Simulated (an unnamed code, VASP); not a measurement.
**Ge: VASP beside the unnamed code**

INCAR

```
SYSTEM = Ge
ALGO = Normal
EDIFF = 1E-7
EDIFFG = -0.04
ENCUT = 600
GGA = PS
IBRION = 2
ISIF = 3
ISMEAR = 0
LASPH = .True.
LCHARG = .False.
LREAL = .False.
LWAVE = .False.
NELM = 60
NSW = 90
PREC = Accurate
SIGMA = 0.1
```

KPOINTS

```
k-points
0
Gamma
  8 8 8
  0 0 0
```

File POSCAR:

```
Ge
1.0
   -1.5748580405      1.5748580405      2.3959167662
    1.5748580405     -1.5748580405      2.3959167662
    1.5748580405      1.5748580405     -2.3959167662
Ge
1
Direct
    0.0000000000      0.0000000000      0.0000000000
```

Input for the unnamed code:

```yaml
crystal:
  lattice:
    - [-1.5748580405, 1.5748580405, 2.3959167662]
    - [1.5748580405, -1.5748580405, 2.3959167662]
    - [1.5748580405, 1.5748580405, -2.3959167662]
  atoms:
    - { symbol: Ge, position: [0.0, 0.0, 0.0] }
basis:
  ecutwfc: 420
kpoints:
  mp_grid: { grid: [8, 8, 8] }
hamiltonian:
  xc: pbesol
scf:
  occupations: { method: gaussian, width: 0.1 }
  lower_state_search: "off"
output:
  forces: true
  stress: true
  eigenvalues: true
relax:
  adjacent_minimum: "off"
  f_tol: 0.04
  max_steps: 70
  cell: { stress_tol: 0.4 }
```

Alike in both runs: task relaxation of cell and atoms; functional PBEsol; k mesh 8 × 8 × 8; occupations gaussian, width 0.1 eV; no spin polarisation.

|  | VASP | unnamed code |
| --- | --- | --- |
| version | VASP 6.6.1 | unnamed code |
| potentials or method | VASP PAW PBE potentials, release 64 (Ge_d) | scalar-relativistic, plane waves, PAW |
| plane-wave cutoff (eV) | 600 | 420 |
| valence electrons in the cell | 14 | 14 |

|  | VASP | unnamed code | unnamed code less VASP |
| --- | --- | --- | --- |
| gap on the k mesh at the Fermi level, each at its own relaxed structure (eV) | none | none | - |
| relaxed volume (Å³/atom) | 18.64 | 18.61 | -0.027 |
| relaxed cell length with the largest relative difference (Å) | 2.990 | 2.989 | -0.0014 |
| energy change over the relaxation (meV/atom) | -217 | -218 | -0.7 |

A gap of «none» marks a metal or a gap that the smearing closes.

Caveats: the volume moved by over 15 % (VASP); the PAW data sets were made with another functional, which shifts forces and pressure a little (VASP).
